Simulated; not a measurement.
The elements of this relaxed trial crystal are hidden behind letters.

```
lattice vectors (Å)
   5.4272    0.0000    0.0000
  -2.7136    4.7001    0.0000
   0.0000    0.0000    3.2853
fractional positions
X 0.3333 0.6667 0.5000
X 0.6667 0.3333 0.5000
Z 0.0000 0.0000 0.5000
Q 0.5000 0.0000 0.5000
Q 0.0000 0.5000 0.5000
Q 0.5000 0.5000 0.5000
```

Method: DFT PBE, scalar-relativistic, plane waves, PAW. Settings of the last relaxation (6-atom cell): 420 eV, 12×12×12 k points, Gaussian smearing of 0.10 eV, no spin polarisation.

```
Space group                                 : P6/mmm (No. 191)
Conventional cell                           : a = 5.427 Å, c = 3.285 Å
Volume per atom                             : 13.97 Å³
Density                                     : 4.76 g/cm³
Formation energy                            : −0.56 eV/atom
Gap on the 12×12×12 mesh of the 6-atom cell : 0 eV (a metal)
```

Energies are uncorrected and count from the elements' standard states at the same level.

Question: X is an s-block element of period 2, Z is a d-block element of period 6 and Q is a p-block element of period 2. Which elements are they?

Answer: X = Li, Z = Hf, Q = O, so the formula is Li2HfO3. Density times volume gives a mean mass of 4.76 × 13.97/1.6605 = 40.0 u per atom, and this set has 40.1 u. Around Li lie 3 O at 1.57 Å, 3 Hf at 3.13 Å and 5 Li at 3.13–3.29 Å; Hf is surrounded by 6 O at 2.71 Å, 6 Li at 3.13 Å and 2 Hf at 3.29 Å; O is surrounded by 2 Li at 1.57 Å, 2 Hf at 2.71 Å and 4 O at 2.71 Å. Other sets within the hints have nearly the same mass, so mass alone doesn't settle it; this one was computed.

These runs have no spin–orbit coupling, which can matter for Hf. Symmetry constrained the relaxation, so the result can be a saddle point. Another cell of Li2HfO3 relaxed alike, in R-3m, lies 1.95 eV/atom lower, so this cell isn't the stable form at this level.

Wall-clock times with 6 atoms in the input, where recorded: PBE single point, 2.9 s; PBE cell relaxation (3 runs), 6.6 to 88 s each. They ran on one thread of Intel Xeon Platinum 8488C (Sapphire Rapids). Launch command: `dft run input.yaml --threads 1 --pin off --max-ram 2560MiB --backend cpu --events-out ev --progress --plain --runs-dir out`. The times give a sense of scale, and aren't a controlled comparison. The hosts were shared, and the program was a development build.
